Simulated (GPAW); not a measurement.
Runs of GPAW 26.7.0 on GaF. It takes space group F-43m (No. 216, cubic). Conventional cell: a = 5.692 Å, b = 5.692 Å, c = 5.692 Å, α = 90.00°, β = 90.00°, γ = 90.00°. Around Ga (site symmetry -43m) lie 4 F at 2.46 Å. F (site symmetry -43m) is surrounded by 4 Ga at 2.46 Å. The cell was built by a generator and needn't be a form met in nature.

```csv
level,exact-exchange share,gap on the mesh (eV)
PBEh(alpha),0.1,(a)
PBE0,0.25,(b)
PBEh(alpha),0.5,6.87
PBEh(alpha),0.35,5.84
PBEh(alpha),0.2,4.81
```

Alike in all rows: task single point; potentials or basis GPAW PAW data sets (gpaw-data 1.2.1), pw; no spin polarisation; cell as given; k mesh 3 × 3 × 3; cutoff (eV) 600; smearing fermi-dirac 0.05 eV; the mesh is coarse, so values aren't converged.

Question: Fill in the values left out.

Answer: (a) 4.14; (b) 5.15.

Caveats: all runs use coarse meshes; exact exchange converges slowly with the k mesh, and this mesh is small; an odd mesh through Γ misses points on the zone boundary, where band edges often lie.

A k mesh can miss the band edges, and the runs leave out spin-orbit coupling on Ga.

Runs at the PBE level aren't shown here.

Wall time of the runs with 2 atoms in the input: PBE0 single point, 2.1 min; PBEh(alpha) single point (4 runs), 83 s to 4.9 min each. They ran on 4 MPI ranks of Arm Neoverse V1. Each time covers all that its run computed. The hosts were shared with other jobs, which can slow a run.
